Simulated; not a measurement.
This TiSi₃N₄ structure is the end of a relaxation. The cell was found from a structure generator's guess, not taken from experiment.

Theory: DFT PBE, scalar-relativistic, plane waves, PAW. Cutoff 420 eV, Γ-centred mesh, Gaussian smearing, no spin polarisation.

```
Ti Si N
1.0
     4.70922    0.00000    0.00000
     0.00000    2.91167    0.00000
    -1.16829    0.00000    6.43582
Ti Si N
1 3 4
Direct
  0.93376 0.00000 0.05516
  0.97619 0.50000 0.58518
  0.46056 0.50000 0.97677
  0.43756 0.00000 0.41450
  0.60246 0.50000 0.51592
  0.41516 0.00000 0.14798
  0.08034 0.00000 0.45796
  0.09398 0.50000 0.84653
```

Energies over the elements count from the elements' standard structures at the same level (N₂ as a molecule), with no fitted energy shifts.

(1) Find its symmetry and describe it.

(2) What is its formation energy per atom?

(3) Is it a metal?

Results:

(1) Pm (No. 6). Conventional cell: a = 4.709 Å, b = 2.912 Å, c = 6.541 Å, β = 100.3°. Ti has 3 N at 2.22–2.24 Å, 2 N at 2.60–2.62 Å, 2 Si at 2.63 Å and 2 Ti at 2.91 Å; Si on its first site is surrounded by 4 N at 1.70–1.79 Å; around Si on its second site lie 3 N at 1.78–1.87 Å and 2 Ti at 2.63 Å; N on its first site has 3 Si at 1.73–1.74 Å; 4 more sites not described.

(2) −0.76 eV/atom. Whether it is stable depends on the other phases of the system, which aren't compared here.

(3) There is no gap on the 8×12×6 mesh, but valence and conduction bands overlap by only 0.16 eV, so at this level it is a semimetal.

The last run used an 8×12×6 mesh (in the run's order of axes) for its 8-atom cell and Gaussian smearing of 0.10 eV. The zero gap may come from the functional, which often closes small gaps, or the cell may be a true semimetal. This cell was reached by moving the atoms of another relaxed cell at random and relaxing again, last within the group found; it had no such test of its own.

Time and hardware: 5 of the runs behind this (inputs of 8 atoms; 1 unconverged or failed) lasted 9.1 s to 6.9 min of wall time each (median 83 s), on one thread of Arm Neoverse V2. For example: PBE single point (2 runs), 9.1 to 43 s each; PBE cell relaxation (2 runs), 5.5 to 6.9 min each. Launch command: `dft run input.yaml --threads 1 --pin off --max-ram 2560MiB --backend cpu --events-out ev --progress --plain --runs-dir out`. Each time covers all that its run computed. The hosts were shared, so the times are rough. The program was a development build.
